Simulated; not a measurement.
# LuAs (element-swapped structure): how the settings move a single-point run

Aim: see which settings change the result for LuAs (element-swapped structure), by how much, and at what cost.

Computed with an electronic-structure code (reference: DFT PBE, plane waves, PAW, scalar-relativistic, no spin polarisation, unless a step's input says otherwise).

## (1) The structure to begin with

It takes space group Fm-3m (No. 225, cubic). Conventional cell: a = 5.904 Å, b = 5.904 Å, c = 5.904 Å, α = 90.00°, β = 90.00°, γ = 90.00°. Around Lu (site symmetry m-3m) lie 6 As at 2.95 Å. Around As (site symmetry m-3m) lie 6 Lu at 2.95 Å.

Coordinates:

```xyz
2
Lattice="0.0000 2.9520 2.9520 2.9520 0.0000 2.9520 2.9520 2.9520 0.0000" Properties=species:S:1:pos:R:3 pbc="T T T"
Lu    2.9520    2.9520    2.9520
As    0.0000    0.0000    0.0000
```

## (2) The reference run

The input, input.yaml:

```yaml
crystal:
  lattice:
    - [0.0, 2.951957, 2.951957]
    - [2.951957, 0.0, 2.951957]
    - [2.951957, 2.951957, 0.0]
  atoms:
    - { symbol: Lu, position: [0.5, 0.5, 0.5] }
    - { symbol: As, position: [0.0, 0.0, 0.0] }
  symmetry: { tolerance: 0.0003 }
kpoints:
  mp_grid: { grid: [5, 5, 5], shift: [0, 0, 0] }
magnetization:
  spin_polarized: false
scf:
  occupations: { method: fermi_dirac }
hamiltonian:
  pseudopotentials: { kind: paw }
  xc: pbe
basis:
  ecutwfc: 420
output:
  forces: true
  stress: true
  eigenvalues: true
  write_density: true
  write_potential: true
  elf: true
  volumetric_format: npy
```

Launch:

```
> dft run input.yaml --threads 1 --pin off --max-ram 2560MiB --backend cpu --events-out ev --progress --plain --runs-dir out
```

The program printed (excerpt; [...] marks lines left out):

```text
Warning: RAYON_NUM_THREADS=1 ignored (pool sized by the plan → 1); use --threads N
[...]
Pseudopotentials: kind: paw
Pseudopotential: Lu, paw, valence charge 25, recommended cutoff 420 eV (normal), Lu.paw
Pseudopotential: As, paw, valence charge 15, recommended cutoff 420 eV (normal), As.paw
Functional definition: PBE
[...]
Crystal: 2 atoms, lattice volume = 51.447 Å³
Basis set: ecut = 420 eV, 965 PW (Γ), exchange–correlation on 60×60×60 points (8 copies of the dense FFT grid, shifted against one another)
Bands: 24, of which v1, the nominal top of the filled ones, is band 20 counted from 1 (19 counted from 0)
Symmetry: 48 space group operations
Space group: Fm-3m (ITA 225), of the structure as read, at distance tolerance 1.1e-3 Å
k-points: 10 of 125
[...]
SCF iter   1: F=—  HF=-19591.300560 eV  |F-HF|=—  |Δ(HF+E_count)|=         —  Δρ=5.93e-4  dr2=1.45e-4  ethr=1.77e-3  ⟨swp⟩=5.3  Hψ=1129  notcnv=0
[...]
SCF iter   7: F=-19591.298033 eV  HF=-19591.298033 eV  |F-HF|=2.48e-8  |Δ(HF+E_count)|=   6.46e-8  Δρ=3.45e-6  dr2=1.48e-9  ethr=7.08e-11  ⟨swp⟩=9.9  Hψ=1826  notcnv=0
[...]
SCF converged after 7 iterations
Free energy (F): -19591.298033 eV
[...]
E sigma→0 (E₀):  -19591.293819 eV
Entropy (-TS):   -0.008427 eV (-4.213 meV/atom)
Fermi energy:    11.644802 eV
[...]
--- Forces (eV/Å), atoms counted from 1 ---
  atom   1  Lu     0.00000000    -0.00000000    -0.00000000
  atom   2  As    -0.00000000     0.00000000     0.00000000
[...]
--- Stress (GPa, compression-positive) ---
       -6.869458       0.000000      -0.000000
        0.000000      -6.869458      -0.000000
        0.000000      -0.000000      -6.869458
  P = ⅓ Tr σ = -6.8695 GPa (-68.695 kbar)
--- Band table (eV; the first three rows and the last of 10) ---
  k-point 0: bands = ["-44.7588", "-22.7850", "-22.7850", "-22.7733", "-22.7733", "-22.7733", "-15.3800", "-15.3800", "-15.3800", "0.6459", "6.4802", "6.4802", "6.4802", "6.4947", "6.5284", "6.5284", "6.5284", "12.1599", "12.1599", "12.1599", "13.2824", "13.2824", "13.2824", "14.0120"]
[...]
```

Run time: 1.3 s. Hardware: 1 thread of Intel Xeon Platinum 8488C (Sapphire Rapids), shared host; peak memory 0.38 GiB.

## (3) Changing settings: mp_grid.shift [0.5, 0.5, 0.5], ecutwfc 350 eV

input.yaml: that of step 2 with these lines changed.

```diff
@@ -10,3 +10,3 @@
 kpoints:
-  mp_grid: { grid: [5, 5, 5], shift: [0, 0, 0] }
+  mp_grid: { grid: [5, 5, 5], shift: [0.5, 0.5, 0.5] }
 magnetization:
@@ -19,3 +19,3 @@
 basis:
-  ecutwfc: 420
+  ecutwfc: "350 eV"
 output:
```

Launch:

```
> dft run input.yaml --threads 1 --pin off --max-ram 2560MiB --backend cpu --events-out ev --progress --plain --runs-dir out
```

The program printed (excerpt; [...] marks lines left out):

```text
Warning: basis.ecutwfc = 350 eV is below the records' recommended 420 eV, and the density's cutoff is lower with it unless basis.ecutrho_ratio is high enough to keep the records' density cutoff: compare with a run at a higher cutoff
Warning: crystal.symmetry: narrowed to the stabiliser of the k-point mesh — unitary ops 48 → 12; excluded 36 operations that carry a point of the 5×5×5 mesh (shift [0.5, 0.5, 0.5]) off the mesh (the run samples exactly the mesh kpoints.mp_grid names, as under crystal.symmetry.detect: [...]
Warning: RAYON_NUM_THREADS=1 ignored (pool sized by the plan → 1); use --threads N
[...]
Pseudopotentials: kind: paw
Pseudopotential: Lu, paw, valence charge 25, recommended cutoff 420 eV (normal), Lu.paw
Pseudopotential: As, paw, valence charge 15, recommended cutoff 420 eV (normal), As.paw
Functional definition: PBE
[...]
Crystal: 2 atoms, lattice volume = 51.447 Å³
Basis set: ecut = 350 eV, 749 PW (Γ), exchange–correlation on 54×54×54 points (8 copies of the dense FFT grid, shifted against one another)
Bands: 24, of which v1, the nominal top of the filled ones, is band 20 counted from 1 (19 counted from 0)
Symmetry: 12 space group operations
k-points: 19 of 125
[...]
SCF iter   1: F=—  HF=-19591.302295 eV  |F-HF|=—  |Δ(HF+E_count)|=         —  Δρ=1.09e-3  dr2=6.48e-4  ethr=1.77e-3  ⟨swp⟩=7.2  Hψ=2032  notcnv=0
[...]
SCF iter   6: F=-19591.302752 eV  HF=-19591.302752 eV  |F-HF|=5.88e-9  |Δ(HF+E_count)|=   2.28e-7  Δρ=7.24e-6  dr2=1.04e-8  ethr=2.50e-10  ⟨swp⟩=15.4  Hψ=5942  notcnv=0
[...]
SCF converged after 6 iterations
Free energy (F): -19591.302752 eV
[...]
E sigma→0 (E₀):  -19591.298951 eV
Entropy (-TS):   -0.007601 eV (-3.801 meV/atom)
Fermi energy:    11.813024 eV
[...]
--- Forces (eV/Å), atoms counted from 1 ---
  atom   1  Lu     0.00000000    -0.00000000    -0.00000000
  atom   2  As    -0.00000000    -0.00000000    -0.00000000
[...]
--- Stress (GPa, compression-positive) ---
       -6.741234      -0.159146      -0.159146
       -0.159146      -6.741234      -0.159146
       -0.159146      -0.159146      -6.741234
  P = ⅓ Tr σ = -6.7412 GPa (-67.412 kbar)
--- Band table (eV; the first three rows and the last of 19) ---
  k-point 0: bands = ["-44.7680", "-22.7779", "-22.7779", "-22.7681", "-22.7649", "-22.7649", "-15.4038", "-15.3870", "-15.3870", "0.7531", "6.4774", "6.4811", "6.4811", "6.4935", "6.5226", "6.5226", "6.5283", "11.1177", "11.6689", "11.6689", "13.4484", "13.4814", "13.4814", "14.6118"]
[...]
```

Wall time 1.6 s (1 thread of Intel Xeon Platinum 8488C (Sapphire Rapids), shared host); peak memory 0.37 GiB.

Changing the k-point mesh and cutoff moves the energy by -2.4 meV/atom, and a gap of 0.35 eV opens on the mesh. More than one kind of setting changed, and this run alone doesn't tell their shares apart. A gap read on a mesh depends on which points the mesh holds, and a coarse mesh shifts the density too. The log warns that the cutoff is under what these potentials recommend, so the shift holds truncation error.

## (4) Variant: xc pbesol

input.yaml: that of step 2 with these lines changed.

```diff
@@ -17,3 +17,3 @@
   pseudopotentials: { kind: paw }
-  xc: pbe
+  xc: pbesol
 basis:
@@ -24,5 +24 @@
   eigenvalues: true
-  write_density: true
-  write_potential: true
-  elf: true
-  volumetric_format: npy
```

Launch:

```
> dft run input.yaml --threads 1 --pin off --max-ram 2560MiB --backend cpu --events-out ev --progress --plain --runs-dir out
```

The program printed (excerpt; [...] marks lines left out):

```text
Warning: RAYON_NUM_THREADS=1 ignored (pool sized by the plan → 1); use --threads N
[...]
Pseudopotentials: kind: paw
Pseudopotential: Lu, paw, valence charge 25, recommended cutoff 420 eV (normal), Lu.paw
Pseudopotential: As, paw, valence charge 15, recommended cutoff 420 eV (normal), As.paw
Functional definition: PBEsol
[...]
Crystal: 2 atoms, lattice volume = 51.447 Å³
Basis set: ecut = 420 eV, 965 PW (Γ), exchange–correlation on 60×60×60 points (8 copies of the dense FFT grid, shifted against one another)
Bands: 24, of which v1, the nominal top of the filled ones, is band 20 counted from 1 (19 counted from 0)
Symmetry: 48 space group operations
Space group: Fm-3m (ITA 225), of the structure as read, at distance tolerance 1.1e-3 Å
k-points: 10 of 125
[...]
SCF iter   1: F=—  HF=-19427.181485 eV  |F-HF|=—  |Δ(HF+E_count)|=         —  Δρ=1.82e-3  dr2=2.54e-3  ethr=1.77e-3  ⟨swp⟩=5.3  Hψ=1127  notcnv=0
[...]
SCF iter   7: F=-19427.178019 eV  HF=-19427.178019 eV  |F-HF|=6.65e-9  |Δ(HF+E_count)|=   2.38e-8  Δρ=4.07e-6  dr2=5.51e-9  ethr=9.56e-11  ⟨swp⟩=5.2  Hψ=1047  notcnv=0
[...]
SCF converged after 7 iterations
Free energy (F): -19427.178019 eV
[...]
E sigma→0 (E₀):  -19427.173500 eV
Entropy (-TS):   -0.009040 eV (-4.520 meV/atom)
Fermi energy:    11.460464 eV
[...]
--- Forces (eV/Å), atoms counted from 1 ---
  atom   1  Lu     0.00000000     0.00000000     0.00000000
  atom   2  As    -0.00000000     0.00000000     0.00000000
[...]
--- Stress (GPa, compression-positive) ---
       -9.727378       0.000000       0.000000
        0.000000      -9.727378      -0.000000
        0.000000      -0.000000      -9.727378
  P = ⅓ Tr σ = -9.7274 GPa (-97.274 kbar)
--- Band table (eV; the first three rows and the last of 10) ---
  k-point 0: bands = ["-44.8643", "-22.9581", "-22.9581", "-22.9462", "-22.9462", "-22.9462", "-15.4817", "-15.4817", "-15.4817", "0.4952", "6.3650", "6.3650", "6.3650", "6.3786", "6.4133", "6.4133", "6.4133", "12.0354", "12.0354", "12.0354", "13.1010", "13.1010", "13.1010", "13.8532"]
[...]
```

It took 1.2 s on 1 thread of Intel Xeon Platinum 8488C (Sapphire Rapids), shared host; peak memory 0.37 GiB.

A change of functional puts the total energy on another scale; the pressure goes from -6.9 to -9.7 GPa. At this fixed cell a lower pressure means that this functional prefers a smaller volume than the reference.

## (5) Changed: mp_grid.grid [6, 6, 6], pseudopotentials.kind nc

input.yaml: that of step 2 with these lines changed.

```diff
@@ -10,3 +10,3 @@
 kpoints:
-  mp_grid: { grid: [5, 5, 5], shift: [0, 0, 0] }
+  mp_grid: { grid: [6, 6, 6], shift: [0, 0, 0] }
 magnetization:
@@ -16,3 +16,3 @@
 hamiltonian:
-  pseudopotentials: { kind: paw }
+  pseudopotentials: { kind: nc }
   xc: pbe
```

Launch:

```
> dft run input.yaml --threads 1 --pin off --max-ram 2560MiB --backend cpu --events-out ev --progress --plain --runs-dir out
```

The program printed (excerpt; [...] marks lines left out):

```text
Warning: basis.ecutwfc = 420 eV is below the records' recommended 1360.569312 eV, and the density's cutoff is lower with it unless basis.ecutrho_ratio is high enough to keep the records' density cutoff: compare with a run at a higher cutoff
Warning: RAYON_NUM_THREADS=1 ignored (pool sized by the plan → 1); use --threads N
[...]
Pseudopotentials: kind: nc
Pseudopotential: Lu, nc, valence charge 25, recommended cutoff 1360.569312 eV (normal), Lu.nc.paw (PseudoDojo's, or run here from an input of PseudoDojo's: the run reads no file of this project's for it)
Pseudopotential: As, nc, valence charge 15, recommended cutoff 1142.878222 eV (normal), As.nc.paw
Functional definition: PBE
[...]
Crystal: 2 atoms, lattice volume = 51.447 Å³
Basis set: ecut = 420 eV, 965 PW (Γ), exchange–correlation on 60×60×60 points (8 copies of the dense FFT grid, shifted against one another)
Bands: 24, of which v1, the nominal top of the filled ones, is band 20 counted from 1 (19 counted from 0)
Symmetry: 48 space group operations
Space group: Fm-3m (ITA 225), of the structure as read, at distance tolerance 1.1e-3 Å
k-points: 16 of 216
[...]
SCF iter   1: F=—  HF=-9282.970728 eV  |F-HF|=—  |Δ(HF+E_count)|=         —  Δρ=1.72e0  dr2=9.92e2  ethr=3.10e-3  ⟨swp⟩=9.2  Hψ=2393  notcnv=0
[...]
SCF iter  12: F=-8963.019296 eV  HF=-8963.019296 eV  |F-HF|=5.91e-9  |Δ(HF+E_count)|=   2.96e-8  Δρ=9.68e-6  dr2=2.67e-8  ethr=2.50e-10  ⟨swp⟩=8.1  Hψ=3124  notcnv=0
[...]
SCF converged after 12 iterations
Free energy (F): -8963.019296 eV
[...]
E sigma→0 (E₀):  -8962.930760 eV
Entropy (-TS):   -0.177071 eV (-88.536 meV/atom)
Fermi energy:    11.800130 eV
[...]
--- Forces (eV/Å), atoms counted from 1 ---
  atom   1  Lu     0.00000000     0.00000000     0.00000000
  atom   2  As    -0.00000000     0.00000000     0.00000000
[...]
--- Stress (GPa, compression-positive) ---
      -30.815687      -0.000000       0.000000
       -0.000000     -30.815687      -0.000000
        0.000000       0.000000     -30.815687
  P = ⅓ Tr σ = -30.8157 GPa (-308.157 kbar)
--- Band table (eV; the first three rows and the last of 16) ---
[...]
```

Wall time 1.7 s (1 thread of Intel Xeon Platinum 8488C (Sapphire Rapids), shared host); peak memory 0.32 GiB.

A change of potentials puts the total energy on another scale; the pressure goes from -6.9 to -30.8 GPa. The k-point mesh changed too. The cutoff is far under what these potentials recommend, so these values carry a basis error that can be large.

## (6) Changing settings: pseudopotentials.kind nc, ecutwfc 44.1 Ry

input.yaml: that of step 2 with these lines changed.

```diff
@@ -16,6 +16,6 @@
 hamiltonian:
-  pseudopotentials: { kind: paw }
+  pseudopotentials: { kind: nc }
   xc: pbe
 basis:
-  ecutwfc: 420
+  ecutwfc: "44.1 Ry"
 output:
```

Launch:

```
> dft run input.yaml --threads 1 --pin off --max-ram 2560MiB --backend cpu --events-out ev --progress --plain --runs-dir out
```

The program printed (excerpt; [...] marks lines left out):

```text
Warning: basis.ecutwfc = 600.0110667240353 eV is below the records' recommended 1360.569312 eV, and the density's cutoff is lower with it unless basis.ecutrho_ratio is high enough to keep the records' density cutoff: compare with a run at a higher cutoff
Warning: RAYON_NUM_THREADS=1 ignored (pool sized by the plan → 1); use --threads N
[...]
Pseudopotentials: kind: nc
Pseudopotential: Lu, nc, valence charge 25, recommended cutoff 1360.569312 eV (normal), Lu.nc.paw (PseudoDojo's, or run here from an input of PseudoDojo's: the run reads no file of this project's for it)
Pseudopotential: As, nc, valence charge 15, recommended cutoff 1142.878222 eV (normal), As.nc.paw
Functional definition: PBE
[...]
Crystal: 2 atoms, lattice volume = 51.447 Å³
Basis set: ecut = 600.0110667240353 eV, 1759 PW (Γ), exchange–correlation on 72×72×72 points (8 copies of the dense FFT grid, shifted against one another)
Bands: 24, of which v1, the nominal top of the filled ones, is band 20 counted from 1 (19 counted from 0)
Symmetry: 48 space group operations
Space group: Fm-3m (ITA 225), of the structure as read, at distance tolerance 1.1e-3 Å
k-points: 10 of 125
[...]
SCF iter   1: F=—  HF=-9428.854998 eV  |F-HF|=—  |Δ(HF+E_count)|=         —  Δρ=9.70e-1  dr2=2.39e2  ethr=3.10e-3  ⟨swp⟩=5.7  Hψ=2585  notcnv=0
[...]
SCF iter  11: F=-9389.360957 eV  HF=-9389.360957 eV  |F-HF|=5.75e-10  |Δ(HF+E_count)|=   8.31e-8  Δρ=1.68e-6  dr2=8.80e-10  ethr=2.50e-10  ⟨swp⟩=14.5  Hψ=1977  notcnv=0
[...]
SCF converged after 11 iterations
Free energy (F): -9389.360957 eV
[...]
E sigma→0 (E₀):  -9389.356414 eV
Entropy (-TS):   -0.009086 eV (-4.543 meV/atom)
Fermi energy:    12.224817 eV
[...]
--- Forces (eV/Å), atoms counted from 1 ---
  atom   1  Lu     0.00000000    -0.00000000    -0.00000000
  atom   2  As    -0.00000000     0.00000000     0.00000000
[...]
--- Stress (GPa, compression-positive) ---
      -10.470432      -0.000000       0.000000
       -0.000000     -10.470432       0.000000
       -0.000000      -0.000000     -10.470432
  P = ⅓ Tr σ = -10.4704 GPa (-104.704 kbar)
--- Band table (eV; the first three rows and the last of 10) ---
[...]
```

Wall time 1.7 s (1 thread of Intel Xeon Platinum 8488C (Sapphire Rapids), shared host); peak memory 0.35 GiB.

Total energies don't compare across a change of potentials; the pressure goes from -6.9 to -10.5 GPa. The cutoff changed too. The cutoff is under what these potentials recommend, as the log warns, so basis error is mixed in.

## (7) Comparison

```tsv
run	ending	energy change	pressure (GPa)	gap (eV)	force (eV/Å)	cycles	time
reference	converged	0	-6.9	0.00	0.00	7	1.3 s
1: mp_grid.shift [0.5, 0.5, 0.5], ecutwfc 350 eV	converged	-2.4 meV/atom	-6.7	0.35	0.00	6	1.6 s
2: xc pbesol	converged	not comparable	-9.7	0.00	0.00	7	1.2 s
3: mp_grid.grid [6, 6, 6], pseudopotentials.kind nc	converged	not comparable	-30.8	0.00	0.00	12	1.7 s
4: pseudopotentials.kind nc, ecutwfc 44.1 Ry	converged	not comparable	-10.5	0.00	0.00	11	1.7 s
```

Times don't compare one to one where runs were asked for different outputs or read a saved state (see the inputs); cycles may leave out searches for a lower state.

Residual by cycle in the longest SCF loop of each run; runs are numbered as in the table. The quantity is the density residual dr2, in eV.

```tsv
cycle	reference	run 1	run 2	run 3	run 4
1	1.5e-4	6.5e-4	0.00254	992	239
2	7.4e-5	1.2e-4	3.5e-4	158	47.6
3	2.2e-5	4.5e-5	9.8e-5	37.4	7.65
4	4.4e-6	7.9e-6	1.9e-5	13.8	0.149
5	1.1e-6	8.1e-7	5.6e-7	5.12	0.0206
6	2.8e-8	1.0e-8	3.8e-8	0.03	0.00126
7	1.5e-9	-	5.5e-9	0.0299	2.4e-4
8	-	-	-	3.0e-4	2.3e-5
9	-	-	-	3.2e-4	3.0e-6
10	-	-	-	5.4e-6	2.7e-7
11	-	-	-	1.6e-6	8.8e-10
12	-	-	-	2.7e-8	-
```

What this shows: «mp_grid.shift [0.5, 0.5, 0.5], ecutwfc 350 eV» moves the energy by -2.4 meV/atom. Runs 1, 3 and 4 ran under the cutoff that the potentials recommend, as the log warns, so basis error is mixed into their values, and swamps them where the cutoff is far short.

The reference is no final answer either: its mesh is coarse for a cell with so small a gap or none; the structure is made up and not relaxed.
